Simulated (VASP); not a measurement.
A VASP 6.6.1 single-point calculation on SiGe

INCAR

```
ENCUT = 200
IBRION = -1
NELM = 120
EDIFF = 1E-7
NBANDS = 16
LREAL = .FALSE.
LCHARG = .FALSE.
SIGMA = 0.02
GGA = PE
LWAVE = .FALSE.
NSW = 0
ISIF = 2
PREC = Accurate
LASPH = .TRUE.
ISMEAR = -1
```

KPOINTS

```
KPOINTS created by Atomic Simulation Environment
0
Gamma
8 8 8
0 0 0
```

POSCAR

```
Ge Si
 1.0000000000000000
     0.0000000000000000    2.8277779008000001    2.8277779008000001
     2.8277779008000001    0.0000000000000000    2.8277779008000001
     2.8277779008000001    2.8277779008000001    0.0000000000000000
 Ge  Si
   1   1
Cartesian
  0.0000000000000000  0.0000000000000000  0.0000000000000000
  1.4138889504000001  1.4138889504000001  1.4138889504000001
```

The recommended PBE PAW datasets give the neutral cell 18 valence electrons.

Command

```
mpirun -np 1 vasp_std
```

Question: Predict the outcome of this run.

Answer: It converged. Results: gap between bands v and c on the k mesh 0.65 eV; least direct gap on the k mesh 0.97 eV; pressure -75.2 GPa. Band v is the last that the valence electrons fill when counted band by band, and c is the next.

OSZICAR

```
N       E                     dE             d eps       ncg     rms          rms(c)
DAV:   1     0.619232849840E+02    0.61923E+02   -0.59802E+03   936   0.923E+02
DAV:   2    -0.409972929384E+01   -0.66023E+02   -0.64502E+02  1136   0.224E+02
DAV:   3    -0.826946185091E+01   -0.41697E+01   -0.41673E+01  1056   0.476E+01
DAV:   4    -0.830319874101E+01   -0.33737E-01   -0.33736E-01  1232   0.452E+00
DAV:   5    -0.830350581780E+01   -0.30708E-03   -0.30708E-03  1064   0.384E-01    0.490E+00
DAV:   6    -0.809087954893E+01    0.21263E+00   -0.25708E-01  1208   0.669E+00    0.274E+00
DAV:   7    -0.803326317594E+01    0.57616E-01   -0.14185E-01  1224   0.449E+00    0.445E-01
DAV:   8    -0.803249000130E+01    0.77317E-03   -0.13885E-02   976   0.998E-01    0.133E-01
DAV:   9    -0.803298392380E+01   -0.49392E-03   -0.13869E-03  1096   0.308E-01    0.333E-02
DAV:  10    -0.803305442474E+01   -0.70501E-04   -0.88851E-05  1096   0.869E-02    0.203E-02
DAV:  11    -0.803308474115E+01   -0.30316E-04   -0.42895E-05  1080   0.326E-02    0.301E-03
DAV:  12    -0.803308552469E+01   -0.78353E-06   -0.11093E-06  1120   0.941E-03    0.169E-03
DAV:  13    -0.803308575582E+01   -0.23114E-06   -0.22353E-07  1120   0.398E-03    0.393E-04
DAV:  14    -0.803308575846E+01   -0.26389E-08   -0.84683E-09   680   0.603E-04
   1 F= -.80330858E+01 E0= -.80330858E+01  d E =-.994166E-09
```

These settings aren't sound, so the numbers aren't properties of the crystal.

On sound settings PBE gives a gap of 0.68 eV on its mesh and a pressure of -2.2 GPa for the intended cell.

Run time: the VASP run behind this (2 atoms in its input) took 7 s (wall time) on one MPI rank of Intel Xeon Platinum 8488C. The host was shared, so the time is rough.
